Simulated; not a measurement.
A single-point calculation of HfOS as a Janus 1T monolayer with a PAW code, at the level PBE. The cell was relaxed with r2SCAN and then strained (in-plane biaxial +2.0 %), with the atoms relaxed again with r2SCAN; k points keep the names of the unstrained zone.

```yaml
crystal:
  lattice:
    - [3.4714080402, 0.0, 0.0]
    - [-1.7357040201, 3.0063275498, 0.0]
    - [0.0, 0.0, 29.8531385176]
  atoms:
    - { symbol: Hf, position: [0.0, 0.0, 0.3096982728] }
    - { symbol: O, position: [0.3333333333, 0.6666666667, 0.336766545] }
    - { symbol: S, position: [0.6666666667, 0.3333333333, 0.2579627011] }
  periodic: [true, true, false]
kpoints:
  mp_grid: { grid: [12, 12, 1] }
  band_path:
    path:
      - [0.0, 0.0, 0.0]
      - [0.5, 0.0, 0.0]
      - [0.3333333333, 0.3333333333, 0.0]
      - [0.0, 0.494792, 0.0]
    npoints: 1
hamiltonian:
  xc: pbe
scf:
  occupations: { method: fermi_dirac, width: 0.02 }
  n_extra_bands: 4
output:
  forces: true
  stress: true
  eigenvalues: true
```

Some lines of the output have been replaced by numbered gaps.
```
scf.n_extra_bands = 4 over 19 filled bands (N_el = 38.0): the run solves 23 bands
Pseudopotential: Hf, paw, valence charge 26, recommended cutoff 420 eV (normal)
Pseudopotential: O, paw, valence charge 6, recommended cutoff 420 eV (normal)
Pseudopotential: S, paw, valence charge 6, recommended cutoff 420 eV (normal)
Functional definition: PBE
Crystal: 3 atoms, lattice volume = 311.553 Å³
Basis set: ecut = 420 eV, 6057 PW (Γ)
Symmetry: 6 space group operations
Space group: P3m1 (ITA 156)
k-points: 19 of 144 (time reversal used)
Free energy (F): -17195.371317 eV
[1]
--- Forces (eV/Å), atoms counted from 1 ---
[2]
--- 2D stress c σ (N/m, compression-positive) ---
       -1.802534       0.000000       0.000000
        0.000000      -1.802534       0.000000
        0.000000       0.000000       0.000000
  P = ½ c Tr σ = -1.8025 N/m
--- Band table (eV; the first three rows and the last of 19) ---
[3]
```

The rows of the band table are 0: (0, 0, 0) = Γ, 1: (0, 0.083, 0), 2: (0, 1/6, 0), 18: (1/3, 1/3, 0) = K.

**Question.** Fill in the blanks. They hold the forces, the Fermi energy and the band table.

**Answer.**
```
[1]
Fermi energy:    -4.653027 eV
[2]
  atom   1  Hf      0.00000      0.00000      0.08641
  atom   2  O       0.00000      0.00000      0.18768
  atom   3  S       0.00000      0.00000    -0.27407
[3]
  k-point 0: bands = […, -10.5747, -10.5747, -10.2904, -7.4948, -5.7673, -5.7673, -3.1154, -3.1154, -2.6173, -2.0783]
  k-point 1: bands = […, -10.6500, -10.5160, -10.1849, -7.3753, -6.2250, -5.9333, -3.1721, -2.8997, -2.4008, -1.9180]
  k-point 2: bands = […, -10.7413, -10.3582, -9.9824, -7.3735, -6.8866, -6.2799, -3.2988, -2.4245 (-2.4245°), -2.1143, -1.5521]
  k-point 18: bands = […, -10.3297, -10.2618, -9.9043, -8.0163, -7.9808, -7.6307, -2.8764, -2.5752, -0.9581, -0.2314]
```
The trailing digits, and the zero of the energies, depend on the potentials and thresholds.

Command: `dft run input.yaml --threads 4 --pin off --max-ram 5529MiB --backend cpu --events-out ev --progress --plain --runs-dir out`. It took 5.6 s on 4 threads of Arm Neoverse V1, with other jobs on the host, load about 0.5 per core; peak host memory 0.61 GiB.

The cell comes from a prototype generator: it can be a known phase or a hypothetical one. Spin polarisation is off.

Spin-orbit coupling is left out, which matters wherever the heavy atoms make up the band edges.
